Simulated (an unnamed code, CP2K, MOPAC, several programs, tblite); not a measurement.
# NaScSe2 (ordering on rocksalt) from semi-empirical methods to plane-wave DFT

NaScSe2, ordered on the rocksalt lattice (I4_1/amd) with 8 atoms a cell, relaxed with r2SCAN in the unnamed code, was computed with several methods. It is tetragonal, I4_1/amd (No. 141); a = 5.588 Å, c = 11.503 Å in the conventional setting, 22.45 Å³ an atom. Na has 6 Se at 2.80–3.08 Å; Se has 3 Sc at 2.67–2.80 Å and 3 Na at 2.80–3.08 Å; Sc has 6 Se at 2.67–2.80 Å. These are computed values for a spin-unpolarised cell that may be hypothetical; none is a measurement.

```cif
data_structure
_symmetry_space_group_name_H-M 'P 1'
_symmetry_Int_Tables_number 1
_cell_length_a 6.9780
_cell_length_b 6.9780
_cell_length_c 6.9780
_cell_angle_alpha 132.794
_cell_angle_beta 132.794
_cell_angle_gamma 68.979
_cell_volume 179.59
loop_
_atom_site_label
_atom_site_type_symbol
_atom_site_fract_x
_atom_site_fract_y
_atom_site_fract_z
_atom_site_occupancy
Na1 Na 0.75000 0.25000 0.50000 1
Se1 Se 0.48195 0.98195 0.50000 1
Na2 Na 0.00000 0.00000 0.00000 1
Se2 Se 0.73195 0.73195 0.00000 1
Sc1 Sc 0.25000 0.75000 0.50000 1
Se3 Se 0.01805 0.51805 0.50000 1
Sc2 Sc 0.50000 0.50000 0.00000 1
Se4 Se 0.26805 0.26805 0.00000 1
```

Gaps and times are for a single point on this cell; volume and bulk modulus come from each method's own relaxation or energy curve at fixed shape, which is too stiff where a cell has free coordinates or axes. Times are rough, from shared hosts (Arm Neoverse V1), and each method has its own mesh and cell size. A dagger marks a closed or tiny gap in a crystal that DFT finds insulating: a failure of the method or a wrong SCF state. A double dagger marks a value from a curve with shape and coordinates held. PM7 (MOPAC): levels, charges or heat of formation failed a check of plausibility, so no values are given. A star marks a curve whose lowest point is an end point. PM6 (MOPAC), PM7 (MOPAC), GFN1-xTB (tblite), GFN2-xTB (tblite) treat a cluster of cells at its zone centre, which samples few k points: where these miss a band edge, the gap comes out too large for that reason alone. Gaps from k meshes are read at a limited set of points (mesh, symmetry points, PBE's band edges), so each method's own least gap may be somewhat smaller. xTB and the PM methods were fitted mostly to molecules, and can miss a solid's gap by electronvolts. Minimal bases can be far off for gaps. d marks a direct gap, i an indirect one (no mark: not told apart), a dash a value that wasn't computed or didn't pass its checks.

```
                          method              kind  gap (eV)  own volume (Å³/atom)  bulk modulus (GPa)  atoms computed  processor time
light PBE (260 eV, its own mesh)  light plane-wave    1.00 d                     –                   –               8           3.1 s
               GFN1-xTB (tblite)     tight binding     0.00†               20.25*‡                   –              64               –
               GFN2-xTB (tblite)     tight binding      2.44                22.40‡                 49‡              64               –
                     PM7 (MOPAC)    semi-empirical         –                     –                   –              64               –
                     PM6 (MOPAC)    semi-empirical      2.47                     –                   –              64               –
                             PBE         semilocal    1.10 d                 22.91                 56‡               8            23 s
                  PBE/SZV (CP2K)       small basis    1.05 d                22.65‡                 60‡               8               –
                          r2SCAN         semilocal    1.47 d                 22.45                 62‡               8            55 s
                 PBE/DZVP (CP2K)       small basis    1.16 d                23.02‡                 56‡               8               –
```

Against r2SCAN (1.47 eV) and with closed or daggered gaps left aside, the nearest gap at the points sampled is that of PBE/DZVP (CP2K) (-0.31 eV) and the farthest that of PM6 (MOPAC) (+1.00 eV). r2SCAN is only a yardstick of convenience: semilocal gaps usually lie below measured ones, which GLLB-SC and hybrids aim to mend.

Volumes against r2SCAN's: PBE +2.0 %.

Runs without a result: GLLB-SC (GPAW) (single point).

The runs are scalar-relativistic, without spin-orbit coupling.
